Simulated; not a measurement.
## Al5BAs6: computed properties

Method: DFT PBE, scalar-relativistic, plane waves, PAW.

Cutoff 420 eV; k points 8×8×2 on the computed 12-atom cell (Γ-centred); Gaussian smearing, width 0.02 eV; no spin polarisation.

The structure is relaxed at this level of theory with its symmetry kept, and needn't be the ground state of this composition.

Space group P-4m2 (No. 115), tetragonal, a = 3.924 Å, c = 17.004 Å. Around Al on a site of symmetry 2mm lie 4 As at 2.45–2.46 Å; Al on a second site of symmetry 2mm has 4 As at 2.45 Å; Al on a site of symmetry -4m2 has 4 As at 2.45 Å; B is surrounded by 4 As at 2.26 Å; around As on its first site lie 4 Al at 2.45 Å; As on its second site has 4 Al at 2.45 Å; 1 more site not described.

| Quantity | Value |
| --- | --- |
| Volume per atom | 21.82 Å³ |
| Formation energy from the elements' standard states (uncorrected) | -0.303 eV/atom |
| Kohn–Sham band gap | 0.91 eV |
| Orbital (Löwdin) character of the top 1 eV of the valence band | As 4p 76 %, Al 3p 18 % |
| Orbital (Löwdin) character of the lowest 1 eV of the conduction band | Al 3p 26 %, B 2p 19 %, As 4p 15 %, As 4s 14 %, B 2s 13 %, unprojected 8 % |

Another cell of Al5BAs6 relaxed alike, in P31m, lies 39 meV/atom lower, so this cell isn't the stable form at this level.

The cell was found from a structure generator's guess, not taken from experiment. Kohn–Sham gaps at this level usually fall short of measured ones. Löwdin shares on free-atom orbitals overweight diffuse shells in the empty bands.

Wall times with 12 atoms in the input, where recorded: PBE cell relaxation (2 runs), 2.3 to 3.8 min each; PBE single point, 4.3 min. They ran on one thread of Intel Xeon Platinum 8488C (Sapphire Rapids). Launch command: `dft run input.yaml --threads 1 --pin off --max-ram 2560MiB --backend cpu --events-out ev --progress --plain --runs-dir out`. The times give a sense of scale, and aren't a controlled comparison. The hosts were shared, and the program was a development build.
